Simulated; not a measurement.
**Trial structures of La₂SnO: starts and ends**

The calculation used DFT PBE, scalar-relativistic, plane waves, PAW. All cells share a 420 eV cutoff and Γ-centred k meshes spaced at most about 0.3 Å⁻¹ (about 0.25 or finer for metals, 2π included). No spin polarisation in the final relaxations.

Each guess was relaxed in cell and atoms at zero pressure, within the symmetry of its start. These are static total energies at zero pressure. Coordination counts La or Sn atoms around O (for each partner element, those within 1.25 times its shortest distance or 1.15 times the sum of covalent radii, where it is the nearest in units of that sum or under 1.3; a plus sign parts groups by distance over the sum of covalent radii).

```csv
guess,made from,start group,V start (Å³/atom),end group,V end (Å³/atom),coordination at the end,gap on mesh (eV),E over the lowest end (meV/atom)
1,Ti2InN type,P6_3/mmc,22.1,P6_3/mmc,24.9,O 6,0,0
2,LiBiS2 type,P4/mmm,24.2,P4/mmm,28.1,O 6,0,428
3,random cell,P6/mmm,27.5,P6/mmm,34.0,O 2,0,741
4,SrTiN2 type,P4/nmm,22.1,?,?,?,?,?
5,LaHBr2 type,P6_3/mmc,25.1,P6_3/mmc,27.8,O 9,0,1050
6,random cell,P6/mmm,29.8,P6/mmm,25.0,O 8,0,1116
```

Guess 4 as it starts:

```
CELL_PARAMETERS angstrom
4.46965 0.00000 0.00000
0.00000 4.46965 0.00000
0.00000 0.00000 8.86477
ATOMIC_POSITIONS crystal
La 0.00000 0.50000 0.82420
La 0.50000 0.00000 0.17580
La 0.00000 0.00000 0.50000
La 0.50000 0.50000 0.50000
Sn 0.50000 0.00000 0.41339
Sn 0.00000 0.50000 0.58661
O 0.00000 0.50000 0.16175
O 0.50000 0.00000 0.83825
```

Question: Predict the end of this guess and its energy over the lowest end.

Answer: It ends in space group P4/nmm (No. 129), with a = 3.977 Å, c = 14.873 Å, 29.4 Å³/atom and no gap. It lies 0.63 eV/atom over the lowest end, above guess 2 and below guess 3. Counting La or Sn atoms around O, this end has O 1+4 and the lowest (guess 1) has O 6.

```cif
data_structure
_symmetry_space_group_name_H-M 'P 1'
_symmetry_Int_Tables_number 1
_cell_length_a 3.9772
_cell_length_b 3.9772
_cell_length_c 14.8733
_cell_angle_alpha 90.000
_cell_angle_beta 90.000
_cell_angle_gamma 90.000
_cell_volume 235.27
loop_
_atom_site_label
_atom_site_type_symbol
_atom_site_fract_x
_atom_site_fract_y
_atom_site_fract_z
_atom_site_occupancy
La1 La 0.00000 0.50000 0.91168 1
La2 La 0.50000 0.00000 0.08832 1
La3 La 0.00000 0.00000 0.50000 1
La4 La 0.50000 0.50000 0.50000 1
Sn1 Sn 0.50000 0.00000 0.31225 1
Sn2 Sn 0.00000 0.50000 0.68775 1
O1 O 0.00000 0.50000 0.06111 1
O2 O 0.50000 0.00000 0.93889 1
```

The zero of energy is the elements' standard structures at the same level (O₂ as a molecule); no fitted shifts are applied. The references include grey tin.

Question: Is the lowest end bound against the elements?

Answer: Yes: its formation energy is −1.65 eV/atom. It lies below the elements, which doesn't yet make it stable against other compounds or structures.

A magnetic state wasn't ruled out in cells without spin, among them P6_3/mmc at 27.8 Å³/atom. Cells relaxed within their symmetry can be saddle points. A lower structure may well exist outside this small set. Some types were kept out of the candidates beforehand, so the set may lack a known form.

Run times: 6 of the runs behind this (PBE cell relaxation; inputs of 4 to 8 atoms) took 70 s to 8.7 min of wall time each (median 2.5 min), on one thread of Arm Neoverse V1. Launch command: `dft run input.yaml --threads 1 --pin off --max-ram 2560MiB --backend cpu --events-out ev --progress --plain --runs-dir out`. The hosts were shared, and the program was a development build.
